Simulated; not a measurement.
## Relaxation: Rb₂H₄Pd

Input:

```yaml
crystal:
  lattice:
    - [5.968225, 0.119996, -0.06125]
    - [0.119996, 5.887821, -0.032787]
    - [-0.089295, -0.047798, 8.836245]
  atoms:
    - { symbol: Pd, position: [0.991181, 0.980105, 0.009191], spin: 1.0 }
    - { symbol: Pd, position: [0.489738, 0.525888, 0.49614], spin: 1.0 }
    - { symbol: H, position: [0.217068, 0.218874, 0.0173] }
    - { symbol: H, position: [0.309715, 0.676826, 0.511814] }
    - { symbol: H, position: [0.785331, 0.797218, 0.97681] }
    - { symbol: H, position: [0.716097, 0.279755, 0.506087] }
    - { symbol: H, position: [0.003741, 0.960873, 0.189103] }
    - { symbol: H, position: [0.512996, 0.476807, 0.706942] }
    - { symbol: H, position: [0.457779, 0.500619, 0.308153] }
    - { symbol: H, position: [0.009805, 0.991225, 0.789208] }
    - { symbol: Rb, position: [0.035908, 0.440519, 0.23847] }
    - { symbol: Rb, position: [0.986984, 0.459474, 0.749566] }
    - { symbol: Rb, position: [0.538472, 0.011924, 0.24218] }
    - { symbol: Rb, position: [0.489944, 0.996417, 0.758577] }
kpoints:
  mp_grid: { grid: [3, 3, 2], shift: [0.0, 0.0, 0.5] }
magnetization:
  spin_polarized: true
scf:
  occupations: { method: cold, width: 0.0132 }
  lower_state_search: "off"
hamiltonian:
  pseudopotentials: { kind: paw }
  xc: pbe
basis:
  ecutwfc: 420
  fft_grid_basis: typed
relax:
  max_steps: 60
  cell: { p_target: 20.0 }
output:
  forces: true
  stress: true
  eigenvalues: true
  populations: true
  elf: true
  write_potential: true
  volumetric_format: npy
  dos:
    e_range: [-12, 8]
    de: 0.05
    projected: { site_lists: { H: [H], Pd: [Pd], Rb: [Rb] } }
    method: { smearing: { sigma: 0.1, scheme: gaussian } }
  bader: false
checkpoint:
  read: saved_state
```

Run with:

```bash
dft run input.yaml --threads 2 --pin off --max-ram 4096MiB --backend cpu --events-out ev --progress --plain --runs-dir out
```

Origin of the cell: a strained cell with displaced atoms, so it need not be a known compound.

The saved state is a converged single point of the same cell.

Steps («new basis» is an SCF on plane waves selected anew at the same cell):

```csv
step,ΔH (meV/atom),max force component (eV/Å),P (GPa),volume (Å³),SCF iterations,step was
1,0.0,5.181,-0.28,310.34,12,accepted
3,-718.8,1.228,8.64,233.54,11,accepted
5,-937.7,0.293,21.73,180.03,10,accepted
7,-971.7,0.306,20.43,177.13,7,accepted
9,-1019.4,0.235,20.44,169.74,8,accepted
11,-1045.6,0.245,22.45,163.23,8,accepted
13,-1064.8,0.296,19.10,167.28,7,accepted
15,-1088.4,0.248,20.09,163.42,7,accepted
17,-1116.8,0.153,20.62,160.16,8,accepted
19,-1127.9,0.100,20.24,160.11,8,accepted
21,-1129.3,0.560,20.15,158.24,8,rejected
23,-1133.8,0.138,19.90,159.63,7,accepted
25,-1138.2,0.160,19.90,159.11,7,accepted
27,-1141.1,0.153,20.26,158.90,7,accepted
29,-1141.2,0.394,18.98,160.86,7,rejected
31,-1143.6,0.111,19.94,159.57,7,accepted
33,-1148.5,0.429,19.19,159.64,7,accepted
35,-1157.3,0.451,19.85,158.36,7,accepted
37,-1166.2,0.352,20.35,156.13,6,accepted
39,-1171.1,0.017,20.01,156.82,6,accepted
41,-1171.2,0.004,19.98,156.84,8,accepted
43,-1179.2,0.019,19.78,157.71,7,accepted
45,-1179.7,0.002,19.94,157.38,6,accepted
47,-1179.7,0.001,20.00,157.25,6,new basis
```

The starting structure.

Space group P1 (No. 1); the run's cell has a = 5.970 Å, b = 5.889 Å, c = 8.837 Å, α = 90.64°, β = 91.17°, γ = 87.68°. Shortest distances: H–Pd 1.37 Å, H–H 2.25 Å, H–Rb 2.57 Å, Pd–Rb 3.38 Å.

After:

Space group Cmmm (No. 65); the run's cell has a = 6.710 Å, b = 6.710 Å, c = 4.537 Å, α = 70.24°, β = 109.77°, γ = 71.14°. Shortest distances: H–H 1.18 Å, H–Pd 1.65 Å, H–Rb 2.44 Å, Rb–Rb 2.99 Å, Pd–Pd 3.18 Å, Pd–Rb 3.28 Å.

```xyz
14
Lattice="6.5591 1.1636 -0.8046 1.1612 6.5533 0.8515 -1.2812 1.2563 4.1667" Properties=species:S:1:pos:R:3 pbc="T T T"
Pd    7.7260    7.6348    0.0329
Pd    3.2255    4.4043    2.0930
H     1.1717    1.0832   -0.0068
H     2.0595    3.2390    2.0859
H     5.2788    7.7258    4.1925
H     4.3915    5.5696    2.1001
H     0.6920    6.9369    2.3809
H     2.7506    4.8700    3.6365
H     3.7004    3.9386    0.5496
H     0.3606    7.2618    3.4607
Rb   -0.4207    2.8221    1.4493
Rb    6.8718    5.9870    2.7365
Rb    3.6519    1.5001    0.6297
Rb    2.7986    7.3084    3.5560
```

| Item | Value |
| --- | --- |
| Enthalpy lowered by | 1179.7 meV/atom |
| Volume change | -49.33 % |
| Final pressure | 20.00 GPa |
| Relaxation steps listed | 47 |
| Gap on the mesh | 1.79 eV |

Caveats: a starting moment was lost; the given cell is far from equilibrium, with atoms too close or a volume far off.

The run took 740 s of wall time on 2 CPU thread(s) of a shared host, from a saved density.
